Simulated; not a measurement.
## All-electron DFT: BOsO

Cell: generated BOsO built from the CdI2 structure, one site taken by a third element and then distorted, one atom being moved towards a neighbour.

Level of theory: DFT, PBE, all-electron PAW datasets generated for the cell (no frozen core), scalar-relativistic valence, Dirac core shells, point nucleus. Occupations are Fermi–Dirac at 0.15 eV on a coarse k-mesh, 3×3×2 (shift 0.0, 0.0, 0.5 mesh steps); the results hold for that mesh. For a metal, stress, forces and moments on so few k-points can be far from the converged ones. No spin polarisation. The cell's electron count is odd, so a run with spin could end lower. Atoms are numbered as listed.

Extended XYZ with forces in eV/Å (pressure in GPa):

```xyz
3
Lattice="2.7578 0.0534 -0.0332 -1.3327 2.4232 -0.0544 -0.0542 -0.1339 4.6956" Properties=species:S:1:pos:R:3:forces:R:3 pbc="T T T" pressure=49.30
B     0.0795    1.4948    0.7823    1.0364   -4.7095   -1.6815
O     0.0665    2.4861    1.4977   -0.2471    3.9278    6.7982
Os    1.4596    2.2199    4.2083   -0.7893    0.7816   -5.1167
```

Stress (GPa; xx, yy, zz, yz, xz, xy; compression positive): 36.10, 53.79, 58.00, 9.75, 3.06, -9.75.

# BOsO: forces and stress of a distorted cell

This is artificial BOsO in the CdI2 structure, one site taken by a third element, strained and with atoms displaced.

Theory: DFT, PBE, all-electron full-potential LAPW, scalar-relativistic valence, Dirac core shells, point nucleus. Coarse mesh: 3×3×2 (shift 0.0, 0.0, 0.5 mesh steps), σ = 0.15 eV (Fermi–Dirac). For a metal, stress, forces and moments on so few k-points can be far from the converged ones. The run is spin-unpolarised. The cell's electron count is odd, so a run with spin could end lower.

Lattice in Å, fractional positions:
```yaml
crystal:
  lattice:
    - [2.94894, -0.04447, -0.01520]
    - [-1.51298, 2.47207, 0.06797]
    - [-0.02482, 0.11385, 4.93884]
  atoms:
    - { symbol: B, position: [0.68838, 0.01733, 0.28366] }
    - { symbol: O, position: [0.01171, 0.68464, 0.51162] }
    - { symbol: Os, position: [0.37736, 0.39725, 0.01452] }
```

Problem. Predict the output of the run.

Solution. 
Forces (eV/Å): B1 (-0.072, 0.199, 3.468); O2 (-0.123, 0.051, -1.201); Os3 (0.195, -0.250, -2.267).

Stress xx yy zz yz xz xy in GPa, positive in compression: -28.15 -14.93 -10.57 3.14 -1.40 3.46.

The pressure is -17.88 GPa. The largest force is 3.474 eV/Å.
